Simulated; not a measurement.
An input:

```yaml
crystal:
  lattice:
    - [0.0, 2.5557210211, 2.5557210211]
    - [2.5557210211, 0.0, 2.5557210211]
    - [2.5557210211, 2.5557210211, 0.0]
  atoms:
    - { symbol: Mn, position: [0.125, 0.125, 0.125] }
    - { symbol: Mn, position: [0.875, 0.875, 0.875] }
hamiltonian:
  xc: revpbe
  pseudopotentials:
    kind: paw
    paw:
      Mn: "pseudopotentials/Mn.paw"
basis:
  ecutwfc: 420
  fft_grid_basis: typed
kpoints:
  mp_grid: { grid: [12, 12, 12], shift: [0, 0, 0] }
magnetization:
  spin_polarized: false
scf:
  occupations: { method: fermi_dirac, width: 0.1 }
  lower_state_search: "off"
output:
  stress: true
```

Terminal output

```
Engine: dft, x86_64-unknown-linux-gnu
Pseudopotentials: kind: paw
Pseudopotential: Mn, paw, valence charge 15, recommended cutoff 420 eV (normal) 
Functional definition: revPBE
  parameter kappa = 1.245
  parameter beta = 0.06672455060314922
  exchange = pbe_x(kappa = kappa, mu = beta*pi^2/3)
  correlation = pbe_c(beta = beta)
Crystal: 2 atoms, lattice volume = 33.386 Å³
Basis set: ecut = 420 eV, 645 PW (Γ)
Bands: 19, of which v1, the nominal top of the filled ones, is band 15 counted from 1 (14 counted from 0)
Symmetry: 48 space group operations
Space group: Fd-3m (ITA 227), of the structure as read, at distance tolerance 3.2e-5 Å
k-points: 72 of 1728
Non-local potential: Mn, projectors of the file, l = 0: 3, l = 1: 2, l = 2: 3, l = 3: 1
PAW form: soft (Blöchl's): semilocal exchange-correlation on the pseudo side does not see the compensation charge
PAW frozen core: Mn, regenerated for the run's functional, and the local potential with it (the file was generated under x = pbe(κ = 0.804, μ = 0.2195149727645171), c = pbe(β = 0.06672455060314922))
PAW one-centre angular grid: Mn, 590 points (default); XC on 64 Gauss nodes
Initial density: superposition of atomic densities (neutral atoms: chi_scale 0, normalization atom), corrected by the library's trained network
Initial wavefunctions: pseudopotential atomic-orbital guess
Functional: x = revpbe(κ = 1.245, μ = 0.2195149727645171), c = pbe(β = 0.06672455060314922)
SCF iter   1: F=—  HF=-7801.409376 eV  |F-HF|=—  |Δ(HF+E_count)|=         —  Δρ=4.43e-3  dr2=3.58e-3  ethr=1.77e-3  ⟨swp⟩=3.1  Hψ=5094  notcnv=0
SCF iter   2: F=—  HF=-7801.410947 eV  |F-HF|=—  |Δ(HF+E_count)|=   1.57e-3  Δρ=2.62e-3  dr2=1.40e-3  ethr=1.19e-5  ⟨swp⟩=2.0  Hψ=2916  notcnv=0
SCF iter   3: F=—  HF=-7801.412007 eV  |F-HF|=—  |Δ(HF+E_count)|=   1.06e-3  Δρ=1.08e-3  dr2=3.48e-4  ethr=4.65e-6  ⟨swp⟩=2.0  Hψ=1624  notcnv=0
SCF iter   4: F=—  HF=-7801.412185 eV  |F-HF|=—  |Δ(HF+E_count)|=   1.79e-4  Δρ=3.15e-4  dr2=5.14e-5  ethr=1.16e-6  ⟨swp⟩=2.1  Hψ=1901  notcnv=0
SCF iter   5: F=—  HF=-7801.412190 eV  |F-HF|=—  |Δ(HF+E_count)|=   4.49e-6  Δρ=1.09e-4  dr2=1.81e-6  ethr=1.71e-7  ⟨swp⟩=2.0  Hψ=1881  notcnv=0
SCF iter   6: F=-7801.412189 eV  HF=-7801.412189 eV  |F-HF|=6.83e-9  |Δ(HF+E_count)|=   1.95e-7  Δρ=1.58e-5  dr2=4.27e-8  ethr=3.33e-10  ⟨swp⟩=3.9  Hψ=5770  notcnv=0
SCF 1 converged in 6 iterations: F = -7801.412189 eV  dr2 = 4.27e-8
SCF converged after 6 iterations
Free energy (F): -7801.412189 eV
Harris-Foulkes:  -7801.412189 eV  (|F-HF|=6.83e-9)
Internal energy: -7801.341855 eV  (E = F + TS)
E sigma→0 (E₀):  -7801.377022 eV
Entropy (-TS):   -0.070334 eV (-35.167 meV/atom)
Fermi energy:    11.512342 eV
--- Per-component energies (eV) ---
  E_band       = -562.686267
  E_kinetic    = 613.663617
  E_local      = -4526.874550  (includes V_loc(G=0)·N_el)
  E_nonlocal   = 480.583941
  E_hartree    = 1878.300757
  E_xc         = -226.759811
  E_vxc        = -289.844703  (∫ρ·V_xc dr)
  E_paw        = -2605.728333  (= ΣΔE_a)
  E_vpaw       = -596.814377  (= ΣTr[D̂ρ^β])
  E_aug_tail   = -0.000018  (compensation charges beyond the density's cutoff)
  E_ewald      = -3414.456396
  E_core_change = -0.071063  (= ΣΔE_core)
  E_smearing   = -0.070334  (= −TS)
  E_closure    = 0.000000  (closes the sum)
  Σ components = -7801.412189   (vs F -7801.412189, Δ=0.00e0)
--- Stress (GPa, compression-positive) ---
       -8.976179       0.000000      -0.000000
        0.000000      -8.976179       0.000000
       -0.000000      -0.000000      -8.976179
  P = ⅓ Tr σ = -8.9762 GPa (-89.762 kbar)
```

Command:

```sh
dft run input.yaml --threads 2 --pin off --max-ram 5120MiB --backend cpu --events-out ev --progress --plain --runs-dir out
```

On 2 threads of Intel(R) Xeon(R) Platinum 8259CL CPU @ 2.50GHz (Skylake/Cascade Lake) (shared host) this took about 1.9 s of wall time and 3.2 s of CPU time.
